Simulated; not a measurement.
# Phonon dispersion of GeF4

Method: DFT PBE, scalar-relativistic, plane waves, PAW. Settings: 420 eV plane-wave cutoff, Γ-centred 4×4×6 mesh, fixed occupations. No spin polarisation. Phonons by linear response, acoustic sum rule imposed.

Relaxed structure:
```
CELL_PARAMETERS angstrom
6.12394 0.00000 0.00000
0.00000 6.12394 0.00000
0.00000 0.00000 4.59770
ATOMIC_POSITIONS crystal
Ge 0.50000 0.50000 0.50000
F 0.72894 0.50000 0.71434
F 0.27106 0.50000 0.71434
F 0.50000 0.27106 0.28566
F 0.50000 0.72894 0.28566
```

The cell was found from a structure generator's guess, not taken from experiment. The q mesh is coarse, so values between its points are rough. No dispersion correction is applied, so modes and constants that involve weak contacts between layers, chains or molecules come out too soft.

Force constants from linear response on a 1×1×2 q mesh.

Path: Γ–X–M–Γ–Z–R–A–Z | X–R | M–A. Only the points of the 1×1×2 mesh were computed; the rest is interpolation, which is rough on so few points. At q = (0.000, 0.000, -0.500) a computed mode is imaginary, 19i cm⁻¹, so the cell is unstable at this level. Distance along the path (Å⁻¹), then the branches (cm⁻¹, negative for imaginary; the LO field is included):
```
0.000  -11 0 0 0 47 47 186 197 227 244 260 670 725 730 748
0.128  -10 -10 -2 12 46 48 187 197 227 244 261 669 724 730 748
0.257  -14 -6 1 19 46 52 188 196 226 243 261 669 724 730 750
0.385  -17 -6 8 24 45 55 188 196 225 242 262 668 723 730 751
0.513  -18 -6 10 26 44 56 189 195 225 242 262 668 723 730 752
0.641  -20 9 11 26 46 56 190 195 224 243 260 668 721 733 750
0.769  -24 14 18 25 49 55 192 195 221 246 256 667 719 739 748
0.898  -28 16 23 25 53 54 194 194 219 249 251 667 718 743 746
1.026  -29 17 25 25 54 54 194 195 219 249 249 667 718 745 745
1.207  -27 15 23 23 53 53 194 194 220 249 252 667 718 743 745
1.389  -21 9 18 19 50 51 190 196 223 247 256 668 720 738 746
1.570  -13 -8 10 13 48 48 187 197 226 245 259 669 723 733 747
1.752  -11 0 0 0 47 47 186 197 227 244 260 670 725 730 748
1.837  -8 -3 -3 6 46 46 186 196 244 244 254 670 730 730 746
2.008  -9 -9 17 17 41 41 185 192 244 244 257 670 729 729 746
2.179  -15 -15 26 28 33 33 184 186 243 243 262 670 728 728 746
2.349  -19 -19 26 26 31 34 182 183 243 243 264 670 726 726 747
2.499  -19 -18 25 26 31 35 181 183 242 243 265 670 726 727 747
2.627  -20 -5 25 30 33 37 179 184 242 246 264 669 726 728 745
2.755  -22 20 24 30 38 40 176 184 241 250 262 668 726 731 742
2.884  -22 24 27 30 40 44 174 184 240 254 260 667 726 735 739
3.012  -21 25 28 29 40 44 173 184 241 254 260 666 726 736 737
3.140  -12 27 28 32 42 44 172 185 243 253 259 666 728 736 737
3.268  16 26 28 39 44 45 170 186 246 251 257 664 729 735 736
3.397  24 25 28 44 44 46 169 187 249 250 256 664 731 735 735
3.551  24 24 28 44 44 46 169 186 249 249 256 664 730 735 736
3.733  16 19 29 39 40 43 172 185 246 248 259 665 729 732 739
3.914  -10 -6 29 32 34 38 177 184 244 246 263 668 727 729 743
4.096  -18 -18 26 26 32 35 180 183 243 243 265 670 726 727 746
4.186  -18 -6 10 26 44 56 189 195 225 242 262 668 723 730 752
4.357  -13 -9 18 27 42 54 188 189 234 242 261 668 725 729 749
4.528  -14 15 28 29 35 50 181 187 241 248 258 667 728 731 742
4.699  -20 26 27 28 37 46 176 185 241 255 257 667 727 736 738
4.870  -22 24 28 29 40 45 174 184 240 254 260 667 726 736 738
4.955  -28 19 25 25 54 54 192 195 222 249 249 666 718 744 744
5.126  -19 26 26 30 50 50 182 193 236 250 250 666 722 741 741
5.297  16 27 27 40 47 47 174 189 248 250 250 664 727 738 738
5.468  25 25 26 44 44 46 170 187 249 249 254 664 730 735 735
```

Timing: the PBE phonon run behind this needed 5.7 min of wall time on one thread of Arm Neoverse V2, with a peak memory of 1.1 GiB. Command: `dft run input.yaml --threads 1 --pin off --max-ram 2560MiB --backend cpu --events-out ev --progress --plain --runs-dir out`. The host was shared, and the program was a development build.
